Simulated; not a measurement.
Ge4BC3 polymorphs, one row open

Level of theory: DFT PBE, scalar-relativistic, plane waves, PAW. All cells share a 420 eV cutoff and Γ-centred k meshes spaced about 0.3 Å⁻¹ or finer (0.25 for metals, 2π included). No spin polarisation.

Temperature and zero-point effects are left out. Rows are sorted by volume; energies count from the lowest form computed. Coordination counts C atoms around B and Ge (those within 1.25 times the shortest such distance or 1.15 times the sum of covalent radii, 1.27 where that leaves under three; the shortest distance is added where it exceeds 1.18 times the sum of covalent radii; a slash parts the counts of unlike sites).

| row | form | source | atoms | coordination | V (Å³/atom) | gap on mesh (eV) | ΔE (meV/atom) |
| --- | --- | --- | --- | --- | --- | --- | --- |
| 1 | P3m1 | invented | 8 | Ge 1/3/4, B 6 from 3.4 Å | 12.7 | 0 | ? |
| 2 | Pmn2_1 | invented | 16 | Ge 3, B 12 from 3.3 Å | 12.8 | 0 | 101 |
| 3 | I-42m | invented | 8 | Ge 3, B 12 from 3.3 Å | 12.8 | 0 | 98 |
| 4 | P-43m | invented | 8 | Ge 3, B 12 from 3.3 Å | 12.8 | 0 | 105 |
| 5 | P6/mmm | invented | 16 | Ge 6 from 3.6 Å/4+6 from 3.6 Å, B 3 | 14.3 | 0 | 0 |

The cell of row 1:

```cif
data_structure
_symmetry_space_group_name_H-M 'P 1'
_symmetry_Int_Tables_number 1
_cell_length_a 3.2679
_cell_length_b 3.2679
_cell_length_c 10.9774
_cell_angle_alpha 90.000
_cell_angle_beta 90.000
_cell_angle_gamma 120.000
_cell_volume 101.52
loop_
_atom_site_label
_atom_site_type_symbol
_atom_site_fract_x
_atom_site_fract_y
_atom_site_fract_z
_atom_site_occupancy
Ge1 Ge 0.00000 0.00000 0.50509 1
Ge2 Ge 0.66667 0.33333 0.74800 1
Ge3 Ge 0.00000 0.00000 0.99347 1
Ge4 Ge 0.33333 0.66667 0.26246 1
B1 B 0.00000 0.00000 0.18175 1
C1 C 0.00000 0.00000 0.68615 1
C2 C 0.66667 0.33333 0.92925 1
C3 C 0.33333 0.66667 0.44382 1
```

Problem. How far above the lowest form does the open row lie?

Solution. 67 meV/atom, which puts it above row 5 and below row 3. The shortest distance is 1.99 Å (Ge–C) in row 1 and 1.47 Å (C–C) in the lowest form (row 5). The lowest form (row 5) holds Ge–Ge nets (shortest 2.58 Å) and C–C units of three or more atoms (shortest 1.47 Å); in row 1 the shortest Ge–Ge distance is 3.26 Å and the shortest C–C distance is 3.26 Å.

An observed structure of this formula, if there is one, may be missing.

Weakly bound directions are ill-defined at this level, which has no dispersion term (P6/mmm), and this can change margins and order among such cells. In P3m1, I-42m, P-43m an odd number of electrons in the primitive cell allows no gap without spin; a larger cell or a magnetic state could open one. Even the lowest of the cells shown lies +0.41 eV/atom against the elements. Cells relaxed within their symmetry can be saddle points. Some candidate types were left out of the draw beforehand, so a known form may be missing.

The lowest form gains its energy by separating the elements: carbon binds to carbon and boron while germanium forms its own nets, whereas row 1 is a tetrahedral network in which Ge bonds only to C and B. Short C–C and B–C bonds, strengthened by π overlap, outweigh the Ge–C bonds given up, since the diffuse germanium orbitals overlap poorly with compact carbon 2p. The same preference underlies the reluctance of germanium and carbon to form a bulk carbide.

In row 1 boron takes a carbon-like site with one valence electron too few, leaving the bonding bands incompletely filled, in keeping with the zero gap. Its boron is gathered into single layers, giving unlike Ge environments, while in rows 2 to 4 every Ge has three C neighbours. That gathering probably relieves the mismatch between Ge–B and Ge–C bonds and may explain the lower energy of row 1. Because the tetrahedral network is denser than the segregated form, pressure should narrow the gap of 67 meV/atom, but no transition pressure follows from these data.

Wall times, where recorded: PBE cell relaxation (10 runs, 8 to 16 atoms), 20 s to 13 min each on one thread; PBE phonon run, 15 min on 3 threads. They ran on AMD EPYC 7R43 (Zen 3). Launch command of the longest: `dft run input.yaml --threads 3 --pin off --max-ram 7680MiB --backend cpu --events-out ev --progress --plain --runs-dir out`. The times give a sense of scale, and aren't a controlled comparison. The hosts were shared, so the times are rough. The program was a development build.
